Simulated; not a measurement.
The cell of GaSn₃Te₃N is invented: species swapped into a database cell of Cu3TeS3Cl (R3m, No. 160), with Sn on the Cu sites, Ga on the Te sites, Te on the S sites and N on the Cl sites. The dimensions are guesses.

```
Ga Sn Te N
1.0
     3.97198    2.29322    3.74157
    -3.97198    2.29322    3.74157
     0.00000   -4.58645    3.74157
Ga Sn Te N
1 3 3 1
Direct
  0.25000 0.25000 0.25000
  0.76984 0.19811 0.76984
  0.76984 0.76984 0.19811
  0.19811 0.76984 0.76984
  0.97437 0.46562 0.97437
  0.97437 0.97437 0.46562
  0.46562 0.97437 0.97437
  0.57050 0.57050 0.57050
```

Method: DFT PBE, scalar-relativistic, plane waves, PAW. Cutoff 420 eV, Gaussian smearing, Γ-centred meshes. Cell and atoms relax first on a coarse mesh, the cell is then made exact in the group found at 0.06 to 0.08 Å, and last on a converged mesh; the steps can't lower the symmetry of their start. No spin polarisation.

A guess keeps its type if space group and coordination stay and the shape of the cell changes little (axis ratios within about 15 %, angles within 6°); the volume may change.

Question: Does this structure survive the relaxation?

Answer: It doesn't keep its type. The symmetry stays R3m (No. 160). The volume per atom grows by 36.7 %, from 25.6 to 34.9 Å³. The shortest distance goes from 2.49 Å (Sn–Te) to 2.15 Å (Sn–N). The ratio c/a of the conventional cell changes by a factor of 1.28. Counting neighbours within 15 % of an atom's shortest distance, the start has Ga 3, N 3, Sn 4, Te 4 and the end Ga 3, N 3, Sn 1, Te 3. In detail, at the end Ga has 3 Te at 2.79 Å; Sn has 1 N at 2.15 Å, 2 Te at 3.01 Å and 1 Te at 3.26 Å; around Te lie 1 Ga at 2.79 Å, 2 Sn at 3.01 Å and 1 Sn at 3.26 Å; around N lie 3 Sn at 2.15 Å.

```yaml
crystal:
  lattice:
    - [4.05821, 2.34301, 4.89961]
    - [-4.05821, 2.34301, 4.89961]
    - [0.00000, -4.68601, 4.89961]
  atoms:
    - { symbol: Ga, position: [0.24793, 0.24793, 0.24793] }
    - { symbol: Sn, position: [0.73333, 0.29117, 0.73333] }
    - { symbol: Sn, position: [0.73333, 0.73333, 0.29117] }
    - { symbol: Sn, position: [0.29117, 0.73333, 0.73333] }
    - { symbol: Te, position: [0.97665, 0.46571, 0.97665] }
    - { symbol: Te, position: [0.97665, 0.97665, 0.46571] }
    - { symbol: Te, position: [0.46571, 0.97665, 0.97665] }
    - { symbol: N, position: [0.54788, 0.54788, 0.54788] }
```

The last run used a 6×6×6 mesh for its 8-atom cell and Gaussian smearing of 0.10 eV. Spin–orbit coupling, which can matter for Te, is left out. Symmetry constrained the relaxation, so the result can be a saddle point.

Timing: of two of the runs behind this (PBE cell relaxation; inputs of 8 atoms), the shorter took 46 s of wall time and the longer 14 min, on one thread of Intel Xeon Platinum 8175M (Skylake/Cascade Lake). Launch command: `dft run input.yaml --threads 1 --pin off --max-ram 2560MiB --backend cpu --events-out ev --progress --plain --runs-dir out`. The hosts were shared with other jobs. The program was a development build.
